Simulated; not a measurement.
**Trial structures of GaP₂: starts and ends**

Level of theory: DFT PBE, scalar-relativistic, plane waves, PAW. All cells share a 420 eV cutoff and Γ-centred k meshes spaced about 0.3 Å⁻¹ or finer (0.25 for metals, 2π included). No spin polarisation in the final relaxations.

Each guess was relaxed in cell and atoms at zero pressure, within the symmetry of its start. These are static total energies at zero pressure. Coordination counts P atoms around Ga (those within 1.25 times the shortest such distance or 1.15 times the sum of covalent radii; a plus sign parts nearer from farther groups).

```tsv
guess	made from	start group	V start (Å³/atom)	end group	V end (Å³/atom)	coordination at the end	gap on mesh (eV)	E over the lowest end (meV/atom)
1	a cell proposed by chemical analogy	Pa-3	17.6	?	?	?	?	?
2	random cell	Pnnm	19.0	Pnnm (marcasite)	18.4	Ga 6	0	0
3	a cell proposed by chemical analogy	R-3m	19.6	R-3m	21.3	Ga 4	0	73
4	CdAs2 type	I4_122	20.8	I4_122	21.0	Ga 4	0	17
5	a cell proposed by chemical analogy	P-3m1	19.6	P-3m1	21.3	Ga 3+1	0	93
```

Guess 1 as it starts:

```cif
data_structure
_symmetry_space_group_name_H-M 'Pa-3'
_symmetry_Int_Tables_number 205
_cell_length_a 5.9500
_cell_length_b 5.9500
_cell_length_c 5.9500
_cell_angle_alpha 90.000
_cell_angle_beta 90.000
_cell_angle_gamma 90.000
_cell_volume 210.64
loop_
_atom_site_label
_atom_site_type_symbol
_atom_site_symmetry_multiplicity
_atom_site_Wyckoff_symbol
_atom_site_fract_x
_atom_site_fract_y
_atom_site_fract_z
_atom_site_occupancy
Ga1 Ga 4 a 0.00000 0.00000 0.00000 1
P1 P 8 c 0.10700 0.60700 0.89300 1
```

Question: Fill in the missing row: what does this guess relax into, and where does it rank?

Answer: It ends in the pyrite type, space group Pa-3 (No. 205), with a = 6.023 Å, 18.2 Å³/atom and no gap; its coordination is Ga 6. It lies 11 meV/atom over the lowest end, above guess 2 and within the noise of guess 4. Counting P atoms around Ga, this end and the lowest (guess 2) both have Ga 6. This end and the lowest (guess 2) both hold P–P pairs.

```cif
data_structure
_symmetry_space_group_name_H-M 'Pa-3'
_symmetry_Int_Tables_number 205
_cell_length_a 6.0231
_cell_length_b 6.0231
_cell_length_c 6.0231
_cell_angle_alpha 90.000
_cell_angle_beta 90.000
_cell_angle_gamma 90.000
_cell_volume 218.50
loop_
_atom_site_label
_atom_site_type_symbol
_atom_site_symmetry_multiplicity
_atom_site_Wyckoff_symbol
_atom_site_fract_x
_atom_site_fract_y
_atom_site_fract_z
_atom_site_occupancy
Ga1 Ga 4 a 0.00000 0.00000 0.00000 1
P1 P 8 c 0.10120 0.60120 0.89880 1
```

The zero of energy is the elements' standard structures at the same level; no fitted shifts are applied. The references include black phosphorus.

Question: Is the lowest end bound against the elements?

Answer: Yes: its formation energy is −0.04 eV/atom. A negative formation energy is needed for stability but isn't enough: competing phases decide.

The k mesh leaves some 4 meV/atom of noise in the energy of each metallic cell. No dispersion correction is applied, so the spacing and binding between layers, chains or molecules are poorly described (R-3m, P-3m1), and this can change margins and order among such cells. The reference form of P is held partly by dispersion forces, which this level lacks. With atoms moved at random, Pnnm, Pa-3 and I4_122 came back. Without a clear test, and held by symmetry: R-3m and P-3m1. A lower structure may well exist outside this small set. Some types were kept out of the candidates beforehand, so the set may lack a known form.

The dense marcasite and pyrite ends, both with six-coordinate Ga and P–P pairs, lie close together, as expected for two packings of the same building units. Their metallic character follows from the electron count. Trivalent Ga supplies one electron too few to fill the π* levels of a P₂⁴⁻ pair, leaving a hole there. The P–P contact in the relaxed pyrite cell is accordingly shorter than a normal single bond, which suggests partial multiple bonding. The CdAs₂ type has the opposite mismatch: its anion chains are satisfied by a divalent metal, so Ga brings one electron too many. GaP₂ thus falls between two closed-shell counts, which probably helps to keep these different frameworks close in energy.

The small binding against the elements doesn't make GaP₂ a likely ambient compound. Zinc-blende GaP, the well-known octet semiconductor of this system, is much more strongly bound, so decomposition into GaP and phosphorus is the probable outcome, though that reaction energy wasn't computed.

Run times: 10 of the runs behind this (PBE cell relaxation; inputs of 6 to 12 atoms) took 9.3 s to 2.4 min of wall time each (median 37 s), on one thread of Intel Xeon 6975P-C (Granite Rapids). Launch command: `dft run input.yaml --threads 1 --pin off --max-ram 2560MiB --backend cpu --events-out ev --progress --plain --runs-dir out`. The hosts were shared, so the times are rough. The program was a development build.
